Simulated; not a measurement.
What a trial cell of Ti₃I relaxes into

The calculation used DFT PBE, scalar-relativistic, plane waves, PAW. Cutoff 420 eV, Γ-centred k mesh, Gaussian smearing, no spin polarisation in the final step.

Ti₃I was placed on the anti-ReO3 structure type (Pm-3m, No. 221), with I in place of Re, Ti in place of O, at a guessed volume.

```xyz
4
Lattice="4.7732 0.0000 0.0000 0.0000 4.7732 0.0000 0.0000 0.0000 4.7732" Properties=species:S:1:pos:R:3 pbc="T T T"
Ti    2.3866    0.0000    0.0000
Ti    0.0000    2.3866    0.0000
Ti    0.0000    0.0000    2.3866
I     0.0000    0.0000    0.0000
```

Cell and atoms relax at zero pressure; the relaxation can't lower the symmetry of the start. After a coarse first stage the cell is made exact in the group found at 0.06 Å.

Formation energies are uncorrected and refer to the elements' standard structures at the same level.

Task: What does it relax into?

Result: It keeps Pm-3m (No. 221). The result has the ReO3 structure. Conventional cell: a = 5.064 Å. Ti is coordinated by 2 I at 2.53 Å; around I lie 6 Ti at 2.53 Å.

```cif
data_structure
_symmetry_space_group_name_H-M 'Pm-3m'
_symmetry_Int_Tables_number 221
_cell_length_a 5.0643
_cell_length_b 5.0643
_cell_length_c 5.0643
_cell_angle_alpha 90.000
_cell_angle_beta 90.000
_cell_angle_gamma 90.000
_cell_volume 129.89
loop_
_atom_site_label
_atom_site_type_symbol
_atom_site_symmetry_multiplicity
_atom_site_Wyckoff_symbol
_atom_site_fract_x
_atom_site_fract_y
_atom_site_fract_z
_atom_site_occupancy
Ti1 Ti 3 d 0.50000 0.00000 0.00000 1
I1 I 1 a 0.00000 0.00000 0.00000 1
```

Task: What are its volume, energy, density and gap?

Result: The volume per atom is 32.47 Å³. The density is 3.46 g/cm³. The energy over the elements is 1.79 eV/atom and the gap on the 10×10×10 mesh is 0 eV (a metal).

The final run used a 10×10×10 mesh on its 4-atom cell and 0.10 eV smearing. The k mesh leaves about 4 meV/atom of noise in metals. Spin–orbit coupling is left out. A structure relaxed within its symmetry needn't be a true minimum.

Cost: 3 runs of about 1.4 core-minutes in all, on Arm Neoverse V1 (shared hosts).